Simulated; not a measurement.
YSb (zincblende), relaxed with r2SCAN: the symmetry is F-43m (No. 216, cubic); a = 6.937 Å in the conventional setting, 41.72 Å³ an atom. Around Y lie 4 Sb at 3.00 Å; around Sb lie 4 Y at 3.00 Å. One-shot G0W0@PBE on a 4×4×4 mesh (contour deformation, no spin-orbit coupling), from a PBE gap of 1.458 eV over the mesh points (the G0W0 gap is direct on the mesh); the number N of bands summed and the screening cutoff rise together. Simulation only: spin-unpolarised, and no claim that this is the phase found in nature.

| N | cutoff (eV) | 1000/N | G0W0 gap (eV) |
| --- | --- | --- | --- |
| 148 | 80 | 6.757 | 2.092 |
| 326 | 140 | 3.067 | 2.165 |

**Lay a straight line in 1000/N through these rows.** The slope is -0.0198 eV per unit of 1000/N and the intercept 2.226 eV.

**Predict the gap at N = 589 (210 eV).** 2.226 + (-0.0198) × 1.698 = 2.192 eV; the run gives 2.199 eV, +0.007 eV from the line.

**With that run's result added, what limit do the last two rows suggest?** Their slope is (2.199 − 2.165)/(1.698 − 3.067) = -0.0248, which meets 1/N = 0 at 2.24 eV, against 2.226 eV from the first line. The slope steepens, so 1/N isn't yet asymptotic and the true limit probably lies higher still; the k mesh isn't extrapolated.

Spin-orbit coupling is left out, which matters wherever the heavy atoms make up the band edges.

Cost: 3 timed runs behind this (inputs of 2 atoms) took 8.7 s to 3.3 min of wall time each, on 2 threads (processor not recorded). Launch command: `dft run input.yaml --threads 2 --pin off --max-ram 3686MiB --backend cpu --events-out ev --progress --plain --runs-dir out`. The program was a development build.
